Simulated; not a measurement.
The calculation used DFT PBE, scalar-relativistic, plane waves, PAW. All cells share a 420 eV cutoff and Γ-centred k meshes spaced at most about 0.3 Å⁻¹ (about 0.25 or finer for metals, 2π included). Spin is collinear in cells that carry moments; the others ran without spin or lost their moments.

Temperature and zero-point effects are left out.

Problem. Order these relaxed structures of Mg3NbO2 by energy, lowest first, with the energy over the lowest of them.
A.
(no moments)
```cif
data_structure
_symmetry_space_group_name_H-M 'R-3m:H'
_symmetry_Int_Tables_number 166
_cell_length_a 7.3618
_cell_length_b 7.3618
_cell_length_c 11.1106
_cell_angle_alpha 90.000
_cell_angle_beta 90.000
_cell_angle_gamma 120.000
_cell_volume 521.48
loop_
_atom_site_label
_atom_site_type_symbol
_atom_site_symmetry_multiplicity
_atom_site_Wyckoff_symbol
_atom_site_fract_x
_atom_site_fract_y
_atom_site_fract_z
_atom_site_occupancy
Mg1 Mg 9 d 0.83333 0.16667 0.16667 1
Nb1 Nb 3 a 0.00000 0.00000 0.00000 1
O1 O 6 c 0.33333 0.66667 0.84170 1
```

B.
(parallel moments up to 2.1 μB)
```cif
data_structure
_symmetry_space_group_name_H-M 'P6/mmm'
_symmetry_Int_Tables_number 191
_cell_length_a 6.5578
_cell_length_b 6.5578
_cell_length_c 3.1195
_cell_angle_alpha 90.000
_cell_angle_beta 90.000
_cell_angle_gamma 120.000
_cell_volume 116.18
loop_
_atom_site_label
_atom_site_type_symbol
_atom_site_symmetry_multiplicity
_atom_site_Wyckoff_symbol
_atom_site_fract_x
_atom_site_fract_y
_atom_site_fract_z
_atom_site_occupancy
Mg1 Mg 3 g 0.50000 0.00000 0.50000 1
Nb1 Nb 1 b 0.00000 0.00000 0.50000 1
O1 O 2 d 0.33333 0.66667 0.50000 1
```

Solution. B (0 meV/atom), A (23 meV/atom). Forms: B P6/mmm; A R-3m. Counting O atoms around Mg and Nb (those within 1.25 times the shortest such distance or 1.15 times the sum of covalent radii; the shortest distance is added where it is long for a bond): B has Mg 2, Nb 6 from 3.8 Å; A has Mg 2, Nb 2. Both come from invented guesses. The lowest form computed isn't among them: it has space group P6/mmm (No. 191), 13.7 Å³/atom and lies 0.45 eV/atom below the best shown.

The k mesh leaves some 4 meV/atom of noise in the energy of each metallic cell. In R-3m an odd number of electrons in the primitive cell allows no gap without spin; a larger cell or a magnetic state could open one. A magnetic state wasn't ruled out in cells without spin, among them R-3m. Another magnetic order may lie lower. Cells relaxed within their symmetry can be saddle points. Some types were kept out of the candidates beforehand, so the set may lack a known form.
